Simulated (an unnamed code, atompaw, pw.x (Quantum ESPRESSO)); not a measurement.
What a changed setting does to a pw.x run (bcc O)

Potential: PAW, atompaw 4.2.0.5, PBE; core [He], reference 2s1 2p5; waves: 2s (bound): rc 0.85 bohr; 2s channel at 1.9 Ry: rc 0.85 bohr; 2p (bound): rc 2.10 bohr; 2p channel at -0.25 Ry: rc 2.10 bohr; 3d channel at 0.35 Ry: rc 2.10 bohr; local part: vpsmatchnc scheme with l = 3 at 0 Ry, radius 1.45 bohr; core correction: smooth core density matched at 1.40 bohr; augmentation: sinc compensation charge, radius 1.90 bohr; PAW radius 2.10 bohr; waves and projectors: custom polynom gramschmidtortho.

The reference run (k-mesh 18³, cutoffs 85/850 Ry, Fermi–Dirac 0.01 Ry, mixing_beta 0.4, conv_thr 1e-9, no spin) gives 2.01 GPa at 7.756 Å³/atom, where all-electron LAPW gives 1.16 GPa. This run, with its own iteration cap, changes degauss to 1e-05, a wrong or extreme entry chosen on purpose.

```
&control
  calculation='scf', prefix='x', pseudo_dir='./', outdir='./tmp', tstress=.true., disk_io='none'
/
&system
  ibrav=0, nat=1, ntyp=1, ecutwfc=85, ecutrho=850, nbnd=10,
  occupations='smearing', smearing='fd', degauss=1e-05
/
&electrons
  conv_thr=1e-09, mixing_beta=0.4, electron_maxstep=70
/
ATOMIC_SPECIES
O 1.0 O.UPF
CELL_PARAMETERS angstrom
  -1.24697937 1.24697937 1.24697937
  1.24697937 -1.24697937 1.24697937
  1.24697937 1.24697937 -1.24697937
ATOMIC_POSITIONS crystal
O 0.0000 0.0000 0.0000
K_POINTS automatic
18 18 18 0 0 0
```

```bash
pw.x < O.scf.in > O.scf.out
```

**Question.** How does the run end?

**Answer.** It converges in 9 iterations; the free energy moves by +26.8 meV/atom and the pressure by -1.14 GPa. With next to no smearing the run approaches the zero-width result on this mesh, which converges more slowly with k-points.

```
Message from routine setup:
     using ibrav=0 with symmetry is DISCOURAGED, use correct ibrav instead
     lattice parameter (alat)  =       4.0815  a.u.
     unit-cell volume          =      52.3401 (a.u.)^3
     number of electrons       =         6.00
     number of Kohn-Sham states=           10
     kinetic-energy cutoff     =      85.0000  Ry
     charge density cutoff     =     850.0000  Ry
     scf convergence threshold =      1.0E-09
     Exchange-correlation= SLA PW PBX PBC
     number of k points=   195  Fermi-Dirac smearing, width (Ry)=  0.0000
     iteration #  1     ecut=    85.00 Ry     beta= 0.40
     total energy              =     -41.34031524 Ry
     estimated scf accuracy    <       0.00770758 Ry
     iteration #  2     ecut=    85.00 Ry     beta= 0.40
     total energy              =     -41.34025083 Ry
     estimated scf accuracy    <       0.00424895 Ry
     iteration #  3     ecut=    85.00 Ry     beta= 0.40
     total energy              =     -41.34181519 Ry
     estimated scf accuracy    <       0.00015395 Ry
     iteration #  4     ecut=    85.00 Ry     beta= 0.40
     total energy              =     -41.34227043 Ry
     estimated scf accuracy    <       0.00000861 Ry
     iteration #  5     ecut=    85.00 Ry     beta= 0.40
     total energy              =     -41.34231136 Ry
     estimated scf accuracy    <       0.00000461 Ry
     iteration #  6     ecut=    85.00 Ry     beta= 0.40
     total energy              =     -41.34234482 Ry
     estimated scf accuracy    <       0.00000036 Ry
     iteration #  7     ecut=    85.00 Ry     beta= 0.40
     total energy              =     -41.34234531 Ry
     estimated scf accuracy    <       0.00000008 Ry
     iteration #  8     ecut=    85.00 Ry     beta= 0.40
     total energy              =     -41.34234539 Ry
     estimated scf accuracy    <          3.9E-09 Ry
     iteration #  9     ecut=    85.00 Ry     beta= 0.40
     the Fermi energy is     6.0080 ev
!    total energy              =     -41.34234540 Ry
     estimated scf accuracy    <          9.8E-11 Ry
     smearing contrib. (-TS)   =      -0.00000006 Ry
     The total energy is F=E-TS. E is the sum of the following terms:
     one-electron contribution =      -2.07980656 Ry
     hartree contribution      =       3.85271531 Ry
     xc contribution           =      -6.35018153 Ry
     ewald contribution        =     -27.79868709 Ry
     one-center paw contrib.   =      -8.96638548 Ry
     convergence has been achieved in   9 iterations
          total   stress  (Ry/bohr**3)                   (kbar)     P=        8.71
     Message from routine punch:
     Nothing written, as per user request (disk_io='none')
```

The run took about 9.4 s on one core of a shared host (AMD EPYC 9R45 96-Core Processor, 96 threads, 376 GiB, load 17).

Quantum ESPRESSO was version 7.5.
